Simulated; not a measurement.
Computed with DFT PBE, scalar-relativistic, plane waves, PAW. Several structures of Ga₂GeSe₃ were relaxed, and the powder pattern of one of them was computed from 10° to 70° in 2θ (λ = 1.5406 Å; lines under 1 % are left out).

Cu Kα1 powder pattern (kinematic, no thermal factors).
```tsv
2θ (°)	relative intensity
18.21	48
22.73	27
30.69	13
32.36	100
34.91	40
37.38	15
42.06	12
45.20	9
46.42	36
47.15	4
48.34	63
50.26	3
52.29	5
56.68	2
58.35	4
59.38	34
61.06	4
64.42	6
65.79	1
66.80	3
67.75	11
68.32	1
```

Question: Which structure gives it?
A. Space group I4mm (No. 107), tetragonal, a = 5.528 Å, c = 10.273 Å. Ga is surrounded by 2 Se at 2.56–2.58 Å and 2 Ge at 2.77 Å; Ge has 1 Se at 2.56 Å and 4 Ga at 2.77 Å; Se on a site of symmetry 4mm has 1 Ge at 2.56 Å and 4 Se at 2.77 Å; 1 more site not described.
B. Space group P6/mmm (No. 191), hexagonal, a = 7.056 Å, c = 3.403 Å. Ga has 6 Se at 2.65 Å; Ge is surrounded by 2 Ge at 3.40 Å (long against covalent radii, as for large ions); Se has 4 Ga at 2.65 Å.
C. Space group P4mm (No. 99), tetragonal, a = 4.991 Å, c = 7.316 Å. Ga has 3 Se at 2.50–2.64 Å and 2 Ge at 2.98 Å; around Ge lie 4 Se at 2.64 Å and 4 Ga at 2.98 Å; around Se on a site of symmetry 2mm lie 1 Ga at 2.50 Å and 2 Ge at 2.64 Å; 1 more site not described.
D. Space group P-4m2 (No. 115), tetragonal, a = 3.827 Å, c = 10.395 Å. Ga is surrounded by 5 Se at 2.66–2.73 Å; Ge is surrounded by 4 Se at 2.71 Å; around Se on a site of symmetry 2mm lie 5 Ga at 2.66–2.73 Å; 1 more site not described.

Answer: A. Its strongest line, at 2θ = 32.36°, has d = λ/(2 sin θ) = 2.764 Å and is the (2 0 0) reflection of the conventional I4mm cell with a = 5.528 Å, c = 10.273 Å. The others have their strongest lines at 36.7° (B); 12.1° (C); 34.2° (D).

The cells needn't be stable.
